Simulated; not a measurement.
PbIBr in 4 trial structures

PbIBr was placed in 4 structures, borrowed from other compounds or built from prototypes, and relaxed with PBEsol and then r2SCAN+rVV10, symmetry kept. Energies are static, from a final single point; gaps are the least over its mesh and special points. Simulated, non-magnetic, generated structures, which need not be known phases.

```tsv
start	ends in	volume (Å³/atom)	energy, r2SCAN+rVV10 (meV/atom)	gap, r2SCAN+rVV10 (eV)	shaken (PBEsol)
LiBeP type (No. 129)	P4/nmm	40.47	122	2.14	returns (6 atoms)
AlClO type (No. 59)	Pmmn	39.75	36	2.45	returns (6 atoms)
CaClF type (No. 129)	P4/nmm	32.90	28	2.91	falls 41 meV
YOF type (No. 166)	R-3m	38.73	0	2.78	returns (6 atoms)
```
Energies count from the lowest cell; the last column tells what a randomly displaced small cell does when relaxed without symmetry, which tests only the distortions that fit it.

Of the symmetric cells the lowest is the one started from YOF type (No. 166), which ends in R-3m (No. 166), 28 meV an atom below the next (CaClF type (No. 129)). With PBEsol some shaken cells land within 15 meV an atom of the lowest symmetric one. Other structures, not tried here, could lie lower.

The falls are PBEsol's, in meV an atom on the shaken cell's own mesh; a cell that falls isn't a minimum, and its place in the table may change once it distorts.

The cells in order of energy (the first three):
- YOF type (No. 166): R-3m, 38.73 Å³ an atom. Around Pb lie 3 Br at 3.05 Å and 3 I at 3.23 Å; around I lie 3 Pb at 3.23 Å; around Br lie 3 Pb at 3.05 Å.
- CaClF type (No. 129): P4/nmm, 32.90 Å³ an atom. Pb has 4 Br at 3.10 Å and 5 I at 3.41–3.61 Å; I has 5 Pb at 3.41–3.61 Å; Br has 4 Pb at 3.10 Å.
- AlClO type (No. 59): Pmmn, 39.75 Å³ an atom. Around Pb lie 4 Br at 3.06–3.25 Å and 2 I at 3.07 Å; around I lie 2 Pb at 3.07 Å; around Br lie 4 Pb at 3.06–3.25 Å.

The lowest symmetric cell:
```yaml
crystal:
  lattice:
    - [2.25431, 1.30153, 13.20065]
    - [-2.25431, 1.30153, 13.20065]
    - [0.00000, -2.60305, 13.20065]
  atoms:
    - { symbol: Pb, position: [0.75763, 0.75763, 0.75763] }
    - { symbol: Pb, position: [0.24237, 0.24237, 0.24237] }
    - { symbol: I, position: [0.62418, 0.62418, 0.62418] }
    - { symbol: I, position: [0.37582, 0.37582, 0.37582] }
    - { symbol: Br, position: [0.13089, 0.13089, 0.13089] }
    - { symbol: Br, position: [0.86911, 0.86911, 0.86911] }
```

Spin-orbit coupling is left out; in compounds of Pb, Bi, Tl or Hg it can lower a gap by up to about 1 eV, split its edges or invert the bands.

Wall times with 6 atoms in the input: r2SCAN+rVV10 single point (4 runs), 33 to 93 s each; PBEsol relaxation (8 runs), 57 s to 3.6 min each; r2SCAN+rVV10 relaxation (4 runs), 2 to 6.8 min each. They ran on 2 threads of various AMD EPYC, Arm Neoverse and Intel Xeon processors. Launch command: `dft run input.yaml --threads 2 --pin off --max-ram 2211MiB --backend cpu --events-out ev --progress --plain --runs-dir out`. Each time covers all that its run computed. The hosts were shared, and the program was a development build.
